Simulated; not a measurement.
Method: DFT PBE, scalar-relativistic, plane waves, PAW. All cells share a 420 eV cutoff and Γ-centred k meshes spaced at most about 0.3 Å⁻¹ (about 0.25 or finer for metals, 2π included). No spin polarisation.

The zero of energy is the elements' standard structures at the same level (F₂ as a molecule); no fitted shifts are applied.

Temperature and zero-point effects are left out. The comparison covers the computed candidates alone. Weakly bound directions are ill-defined at this level, which has no dispersion term.

A search for BF gave 9 distinct relaxed structures. Coordination counts F atoms around B (those within 1.25 times the shortest such distance or 1.15 times the sum of covalent radii). Cells relaxed within their symmetry can be saddle points.

Question: What is the best candidate for BF?

Answer: The one with space group Cmme (No. 67), reached from: random cell with space group Pc. It has a = 2.946 Å, b = 4.886 Å, c = 6.724 Å, 12.1 Å³/atom, no gap on the mesh. B has 1 F at 1.32 Å and 2 B at 1.75 Å; around F lies 1 B at 1.32 Å. Its energy over the elements is −1.41 eV/atom. It lies below the elements, which doesn't yet make it stable against other compounds or structures. An observed structure of this formula, if there is one, may be missing.

```yaml
crystal:
  lattice:
    - [1.47290, -2.44321, 0.00000]
    - [1.47290, 2.44321, 0.00000]
    - [0.00000, 0.00000, 6.72364]
  atoms:
    - { symbol: B, position: [0.75000, 0.25000, 0.57076] }
    - { symbol: B, position: [0.25000, 0.75000, 0.42924] }
    - { symbol: F, position: [0.25000, 0.75000, 0.23312] }
    - { symbol: F, position: [0.75000, 0.25000, 0.76688] }
```

Question: How much higher is the Cmcm structure with 11.1 Å³/atom and coordination B 2 (reached from: BaSi type (Cmcm))?

Answer: 172 meV/atom. Its gap on the mesh is 1.52 eV. It holds B–B chains (shortest 1.74 Å).

Question: How much higher is the Cmcm structure with 13.1 Å³/atom and coordination B 1 (reached from: InCl type (Cmc2_1), changed on relaxing)?

Answer: 28 meV/atom. It has no gap on its mesh. It holds B–B chains (shortest 1.73 Å).
